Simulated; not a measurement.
The calculation used DFT PBE, scalar-relativistic, plane waves, PAW. Settings: cutoff 420 eV, Γ-centred meshes spaced at most about 0.3 Å⁻¹, and about 0.25 Å⁻¹ or finer for metals (2π included), Gaussian smearing. Collinear spin in cells that started with moments and kept them past the coarse steps, no spin elsewhere.

Each of these unrelaxed guesses is relaxed in cell and atoms within its symmetry. A guess keeps its type if space group and coordination stay and the shape of the cell changes little (axis ratios within about 15 %, angles within 6°); the volume may change.

1. Al2C3

```
Al C
1.0
     3.62018    0.00000    0.00000
    -1.81009    3.13517    0.00000
     0.00000    0.00000    5.63753
Al C
2 3
Direct
  0.33333 0.66667 0.25000
  0.66667 0.33333 0.75000
  0.25000 0.25000 0.00000
  0.75000 0.00000 0.00000
  0.00000 0.75000 0.00000
```

2. Si3As2

```
Si As
1.0
     4.14391    0.00000    0.00000
     0.00000    4.40580    0.00000
     0.00000    0.00000    5.21910
Si As
3 2
Direct
  0.00000 0.29711 0.50000
  0.00000 0.70289 0.50000
  0.50000 0.50000 0.50000
  0.00000 0.00000 0.81714
  0.00000 0.00000 0.18286
```

3. AlGa3As4

```
Al Ga As
1.0
     5.50411    0.00000    0.00000
     0.00000    5.50411    0.00000
     0.00000    0.00000    5.50411
Al Ga As
1 3 4
Direct
  0.50000 0.50000 0.50000
  0.50000 0.00000 0.00000
  0.00000 0.00000 0.50000
  0.00000 0.50000 0.00000
  0.75000 0.25000 0.75000
  0.75000 0.75000 0.25000
  0.25000 0.25000 0.25000
  0.25000 0.75000 0.75000
```

4. NiPt4 (collinear spin from parallel moments)

```
Ni Pt
1.0
    -3.08743    3.08743    1.95266
     3.08743   -3.08743    1.95266
     3.08743    3.08743   -1.95266
Ni Pt
1 4
Direct
  0.50000 0.50000 0.00000
  0.10000 0.70000 0.80000
  0.90000 0.30000 0.20000
  0.70000 0.90000 0.60000
  0.30000 0.10000 0.40000
```

Problem. Which guesses survive the relaxation?

Solution. Guesses 3 and 4 keep their type.

```tsv
guess	kept	start group	end group	V start (Å³/atom)	V end	b/a and c/a, end over start	nearest neighbours start	nearest neighbours end
1	no	P321	P321	12.8	12.1	1.00, 0.61	Al 3, C 2	Al 3, C 2
2	no	Pmmm	Pmmm	19.1	32.5	2.10, 2.14	As 3, Si 1/4	As 2, Si 4
3	yes	P-43m	P-43m	20.8	23.6	1.00, 1.00	Al 4, As 4, Ga 4	Al 4, As 4, Ga 4
4	yes	I4/m	I4/m	14.9	14.8	1.00, 1.00	Ni 12, Pt 12	Ni 12, Pt 12
```

Neighbours count within 15 % of an atom's shortest distance; end groups are read at 0.02 Å (0.05 Å in metals).

Weakly bound directions are ill-defined at this level, which has no dispersion term (Si3As2 Pmmm). Spin–orbit coupling, which can matter for Pt, is left out. The magnetic state reached may not be the lowest. Cells relaxed within their symmetry can be saddle points.

In counts of neighbours, a slash parts the counts of unlike sites.

Run times: 4 of the runs behind this (PBE cell relaxation; inputs of 5 to 8 atoms) took 72 s to 7.1 min of wall time each, on 1 to 4 threads of Intel Xeon at 2.7 GHz. Launch command of the longest: `dft run input.yaml --threads 1 --pin off --max-ram 2560MiB --backend cpu --events-out ev --progress --plain --runs-dir out`. The hosts were shared, so the times are rough. The program was a development build.
